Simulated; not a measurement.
The calculation used DFT PBE, scalar-relativistic, plane waves, PAW. All cells share a 420 eV cutoff and Γ-centred k meshes spaced at most about 0.3 Å⁻¹ (about 0.25 or finer for metals, 2π included). No spin polarisation.

Temperature and zero-point effects are left out.

Two forms of Ga₃SbSe₄ were relaxed alike.

A.

```xyz
8
Lattice="3.9372 0.0000 0.0000 -1.9686 3.4097 0.0000 0.0000 0.0000 16.8878" Properties=species:S:1:pos:R:3 pbc="T T T"
Ga    0.0000    2.2732   10.1618
Ga    0.0000    2.2732    7.6830
Ga    1.9686    1.1366    3.4307
Sb    0.0000    0.0000   16.7528
Se    0.0000    2.2732    1.8573
Se    1.9686    1.1366   15.1707
Se    0.0000    0.0000   11.2735
Se    0.0000    0.0000    6.5579
```

B.

```xyz
8
Lattice="4.0560 0.0000 0.0000 0.0000 4.0560 0.0000 0.0000 0.0000 11.3591" Properties=species:S:1:pos:R:3 pbc="T T T"
Ga    2.0280    2.0280    8.4074
Ga    0.0000    0.0000    5.6795
Ga    2.0280    2.0280    2.9517
Sb    0.0000    0.0000    0.0000
Se    0.0000    0.0000    2.8532
Se    2.0280    2.0280    0.0000
Se    0.0000    0.0000    8.5059
Se    2.0280    2.0280    5.6795
```

Task: Which form is favoured at zero pressure, and by what margin per atom?

Result: A is lower, by 120 meV/atom. A has space group P3m1 (No. 156), 28.3 Å³/atom and a gap of 0.10 eV on its mesh; B has Ga and Sb ordered on rock salt sites, space group P4/mmm (No. 123), 23.4 Å³/atom and no gap. Counting Se atoms around Ga and Sb (those within 1.25 times the shortest such distance or 1.15 times the sum of covalent radii, 1.27 where that leaves under three; a plus sign parts nearer from farther groups), A has Ga 3, Sb 3+3 and B has Ga 6, Sb 6. In A, Ga on its first site is surrounded by 1 Ga at 2.48 Å and 3 Se at 2.53 Å; around Sb lie 3 Se at 2.77 Å and 3 Se at 3.02 Å; Se on its first site has 3 Ga at 2.76 Å and 3 Sb at 3.02 Å; 5 more sites not described. In B, Ga on a site of symmetry 4mm has 6 Se at 2.73–2.95 Å; Sb is surrounded by 6 Se at 2.85–2.87 Å; Se on a site of symmetry 4mm has 5 Ga at 2.83–2.87 Å and 1 Sb at 2.85 Å; 3 more sites not described. Both come from invented guesses.

No dispersion correction is applied, so the spacing and binding between layers, chains or molecules are poorly described (P3m1), and this can change margins and order among such cells. Spin–orbit coupling, which can matter for Sb, is left out. Kohn–Sham gaps at this level usually fall short of measured ones. The missing spin–orbit coupling can work the other way here. Cells relaxed within their symmetry can be saddle points.
